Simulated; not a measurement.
**Stability checks on a candidate for MgBr₂**

The structure comes from a generated guess, relaxed at this level; another structure or a mixture of phases may lie lower.

Level of theory: DFT PBE, scalar-relativistic, plane waves, PAW. Settings of the last relaxation (3-atom cell): 420 eV, 6×6×1 k points, Gaussian smearing of 0.02 eV, no spin polarisation.

This is a two-dimensional sheet: the third axis spans vacuum and isn't periodic.

```cif
data_structure
_symmetry_space_group_name_H-M 'P 1'
_symmetry_Int_Tables_number 1
_cell_length_a 3.8808
_cell_length_b 3.8808
_cell_length_c 30.0600
_cell_angle_alpha 90.000
_cell_angle_beta 90.000
_cell_angle_gamma 120.000
_cell_volume 392.06
loop_
_atom_site_label
_atom_site_type_symbol
_atom_site_fract_x
_atom_site_fract_y
_atom_site_fract_z
_atom_site_occupancy
Mg1 Mg 0.00000 0.00000 0.29940 1
Br1 Br 0.33333 0.66667 0.34957 1
Br2 Br 0.66667 0.33333 0.24924 1
```

Formation energies are uncorrected and refer to the elements' standard structures at the same level. The references include crystalline Br.

Q: These tests were run: energy against the elements; random kick, then relaxation without symmetry; phonons on a 3×3×1 q mesh. What do they show?

A:

| test | result |
| --- | --- |
| energy against the elements | −1.507 eV/atom |
| random kick, then relaxation without symmetry | returns |
| phonons on a 3×3×1 q mesh | no imaginary mode on the mesh, but the interpolation dips to 10i cm⁻¹ between its points |

It fails none of these tests. Other phases of the system weren't compared here, so this isn't yet thermodynamic stability.

The reference form of Br is held partly by dispersion forces, which this level lacks. The kick test ran on a coarse mesh. The run for the phonons used a 6×6×1 k mesh.

Wall time of the runs, where recorded: PBE single point (3 atoms), 3.7 s; PBE cell relaxation (2 runs, 3 atoms), 9.3 to 22 s each; PBE phonon run, 5.9 min. They ran on one thread of Arm Neoverse V1. Launch command: `dft run input.yaml --threads 1 --pin off --max-ram 2048MiB --backend cpu --events-out ev --progress --plain --runs-dir out`. This isn't a like-for-like benchmark. The hosts were shared, so the times are rough. The program was a development build.
